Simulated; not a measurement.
Input and command of a plane-wave DFT calculation:

```yaml
crystal:
  lattice:
    - [6.606361, 0.270734, -0.14319]
    - [0.270597, 6.682539, -0.070945]
    - [-0.137645, -0.06964, 5.648322]
  atoms:
    - { symbol: Ti, position: [0.2858828648, 0.8048642776, 0.2800719586] }
    - { symbol: Ti, position: [0.7315967593, 0.7026647165, 0.2401323364] }
    - { symbol: Ti, position: [0.7971650467, 0.2785072146, 0.7715676223] }
    - { symbol: Ti, position: [0.7051241232, 0.7189935192, 0.7245492944] }
    - { symbol: Cu, position: [0.0449676458, 0.5376791391, 0.9889392258] }
    - { symbol: Cu, position: [0.9558990562, 0.9421710759, 0.5038912132] }
    - { symbol: Cu, position: [0.0426084834, 0.5536680773, 0.5164153803] }
    - { symbol: Cu, position: [0.2827491819, 0.7958283091, 0.7539080171] }
    - { symbol: Mo, position: [0.1911005646, 0.2199069451, 0.2477305563] }
    - { symbol: Mo, position: [0.5256626524, 0.0340662775, 0.4978497061] }
    - { symbol: Mo, position: [0.8101696525, 0.278417733, 0.2883781295] }
    - { symbol: Mo, position: [0.1963823939, 0.2018756844, 0.696324872] }
    - { symbol: Au, position: [0.9639372122, 0.9389794798, 0.9918775026] }
    - { symbol: Au, position: [0.5334182907, 0.0376956112, 0.9986776519] }
    - { symbol: Au, position: [0.4544702255, 0.4700616029, 0.9997065644] }
    - { symbol: Au, position: [0.4564501341, 0.4665117811, 0.5026593034] }
basis:
  ecutwfc: 420
kpoints:
  mp_grid: { grid: [5, 6, 6] }
hamiltonian:
  xc: pbe
scf:
  occupations: { method: gaussian, width: 0.1 }
  n_extra_bands: 8
output:
  forces: true
  stress: true
  eigenvalues: true
  populations: true
  dos:
    method: { smearing: { sigma: 0.1, scheme: gaussian } }
    projected: true
    de: 0.02
  write_density: true
  write_potential: true
  elf: true
  volumetric_format: npy
```

```bash
dft run input.yaml --threads 4 --pin off --max-ram 9216MiB --backend cpu --events-out ev --progress --plain --runs-dir out
```

Processor: Intel(R) Xeon(R) Processor @ 2.50GHz (Skylake/Cascade Lake), 4 threads, on a host shared with other jobs.

Task: How long does it run, and how much memory does it take?

Result: About 4.8 min on 4 threads of Intel(R) Xeon(R) Processor @ 2.50GHz (Skylake/Cascade Lake), on a shared host, peak memory 2.6 GiB. It solves 136 bands at 92 k points (the mesh reduced by symmetry) with about 4865 plane waves, in 10 SCF iterations.
